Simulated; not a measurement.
**Stability checks on a candidate for ZnCd3S4**

It was reached by relaxing an invented guess, and it needn't be the stable form of this composition.

Level of theory: DFT PBE, scalar-relativistic, plane waves, PAW. Plane waves to 420 eV, an 8×4×4 mesh through Γ for the 8-atom cell and 0.02 eV Gaussian smearing; no spin polarisation.

```
Zn Cd S
1.0
     4.09631    0.00000    0.00000
     0.00000    4.10908    5.81543
     0.00000   -4.10908    5.81543
Zn Cd S
1 3 4
Direct
  0.00000 0.50010 0.50010
  0.00000 0.00154 0.00154
  0.50000 0.49756 0.00247
  0.50000 0.00247 0.49756
  0.50000 0.38690 0.38690
  0.00000 0.85562 0.38109
  0.00000 0.38109 0.85562
  0.50000 0.87472 0.87472
```

Energies over the elements count from the elements' standard structures at the same level, with no fitted energy shifts.

Problem. These tests were run: energy against the elements; random kick, then relaxation without symmetry; phonons on a 2×1×1 q mesh; elastic tensor. What do they show?

Solution.

```tsv
test	result
energy against the elements	−0.681 eV/atom
random kick, then relaxation without symmetry	returns
phonons on a 2×1×1 q mesh	no imaginary mode on the mesh, but the interpolation dips to 17i cm⁻¹ between its points
elastic tensor	least eigenvalue 12 GPa
```

It fails none of these tests outright. Whether a mixture of other phases lies lower isn't tested here. Undecided: phonons on a 2×1×1 q mesh (too near zero for this accuracy).

The reference form of S is held partly by dispersion forces, which this level lacks. The kick test ran on a coarse mesh. The run for the phonons used an 8×4×4 k mesh. The run for the elastic tensor used an 8×4×4 k mesh.

Wall time of the runs, where recorded: PBE single point (8 atoms), 5.2 s; PBE cell relaxation (8 atoms), 25 s; PBE phonon run, 16 min; PBE elastic-constant run (8 atoms), 19 min. They ran on 4 threads of Arm Neoverse V1. Launch command: `dft run input.yaml --threads 4 --pin off --max-ram 8192MiB --backend cpu --events-out ev --progress --plain --runs-dir out`. Each time covers all that its run computed. The hosts were shared, so the times are rough. The program was a development build.
